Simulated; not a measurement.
## Cd2HgSe3 and its competing phases

These are results of an electronic-structure code, DFT PBE, scalar-relativistic, plane waves, PAW, not measurements. Settings: cutoff 420 eV, Γ-centred meshes spaced at most about 0.3 Å⁻¹, and about 0.25 Å⁻¹ or finer for metals (2π included), Gaussian smearing. No spin polarisation.

Energies over the elements count from the elements' standard structures at the same level, with no fitted energy shifts. The references include crystalline Hg.

All energies are static (0 K, no zero-point motion). For metals, differences of a few meV/atom aren't resolved. Spin–orbit coupling, which can matter for Hg, is left out. The reference form of Se is held partly by dispersion forces, which this level lacks.

The competitors are the elements and 8 reference phases of this chemical system (from databases or known types: Cd2Hg, CdHg, CdHg2, CdHg3, CdHgSe2, CdSe, CdSe2, HgSe), relaxed at the same level; other known phases may be missing.

The candidate was reached from: Cd and Hg ordered on wurtzite sites.

```yaml
crystal:
  lattice:
    - [4.39878, 0.00000, 0.00000]
    - [-2.19939, 3.80946, 0.00000]
    - [0.00000, 0.00000, 21.53881]
  atoms:
    - { symbol: Cd, position: [0.66667, 0.33333, 0.49922] }
    - { symbol: Cd, position: [0.66667, 0.33333, 0.83360] }
    - { symbol: Cd, position: [0.33333, 0.66667, 0.33360] }
    - { symbol: Cd, position: [0.33333, 0.66667, 0.99922] }
    - { symbol: Hg, position: [0.66667, 0.33333, 0.16706] }
    - { symbol: Hg, position: [0.33333, 0.66667, 0.66706] }
    - { symbol: Se, position: [0.66667, 0.33333, 0.29302] }
    - { symbol: Se, position: [0.66667, 0.33333, 0.62434] }
    - { symbol: Se, position: [0.66667, 0.33333, 0.95862] }
    - { symbol: Se, position: [0.33333, 0.66667, 0.12434] }
    - { symbol: Se, position: [0.33333, 0.66667, 0.45862] }
    - { symbol: Se, position: [0.33333, 0.66667, 0.79302] }
```

Task: Is it stable, and against what?

Result: Too close to call. Its formation energy is -0.490 eV/atom. The lowest competing mixture at this composition is this:

```json
{"phase": "CdSe", "space group": "F-43m (No. 216)", "source": "Materials Project", "share of atoms": "0.6667", "ΔE_f (eV/atom)": "-0.633"}
{"phase": "HgSe", "space group": "F-43m (No. 216)", "source": "COD", "share of atoms": "0.3333", "ΔE_f (eV/atom)": "-0.219"}
```

The mixture lies at -0.495 eV/atom, and the candidate lies level with it within the noise. The candidate matches no cell in the subsets of the Crystallography Open Database and the Materials Project at hand.
